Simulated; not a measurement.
The elements of this relaxed trial crystal are hidden behind letters.

```
lattice vectors (Å)
   4.6245    0.0000    0.0000
  -2.3123    4.0049    0.0000
   0.0000    0.0000    5.6287
fractional positions
X 0.6667 0.3333 0.8409
X 0.3333 0.6667 0.6624
X 0.3333 0.6667 0.1591
X 0.6667 0.3333 0.3376
X 0.0000 0.0000 0.5000
Z 0.0000 0.0000 0.0000
```

Method: DFT PBE, scalar-relativistic, plane waves, PAW. Cutoff 420 eV, Γ-centred 12×12×6 mesh (6-atom cell), Gaussian smearing of 0.10 eV, no spin polarisation.

```
Space group                                : P-3m1 (No. 164)
Conventional cell                          : a = 4.625 Å, c = 5.629 Å
Volume per atom                            : 17.37 Å³
Density                                    : 15.42 g/cm³
Formation energy                           : +0.15 eV/atom
Gap on the 12×12×6 mesh of the 6-atom cell : 0 eV (a metal)
```

Energies are uncorrected and count from the elements' standard states at the same level.

Task: X is a d-block element of period 6 and Z is a d-block element of period 4. Which elements are they?

Result: X = Ta, Z = Cu, so the formula is Ta5Cu. Density times volume gives a mean mass of 15.42 × 17.37/1.6605 = 161.3 u per atom, and this set has 161.4 u. Ta on a site of symmetry 3m has 5 Ta at 2.80–2.85 Å, 3 Cu at 2.82 Å and 6 Ta at 3.21–3.29 Å; around Ta on a second site of symmetry 3m lie 8 Ta at 2.80–2.85 Å, 3 Ta at 3.24 Å and 3 Cu at 3.28 Å; Cu has 8 Ta at 2.81–2.82 Å and 6 Ta at 3.28 Å; 1 more site not described. Other sets within the hints have nearly the same mass, so mass alone doesn't settle it; this one was computed.

Spin–orbit coupling, which can matter for Ta, is left out. Symmetry constrained the relaxation, so the result can be a saddle point. Another cell of the same search, in P4/nmm, lies 138 meV/atom lower, so this cell isn't the stable form at this level.

Timing: 3 of the runs behind this (PBE cell relaxation; inputs of 6 to 12 atoms) took 50 s to 7.6 min of wall time each, on one thread of Intel Xeon at 2.5 GHz (Skylake/Cascade Lake). Launch command: `dft run input.yaml --threads 1 --pin off --max-ram 2560MiB --backend cpu --events-out ev --progress --plain --runs-dir out`. The hosts were shared, so the times are rough. The program was a development build.
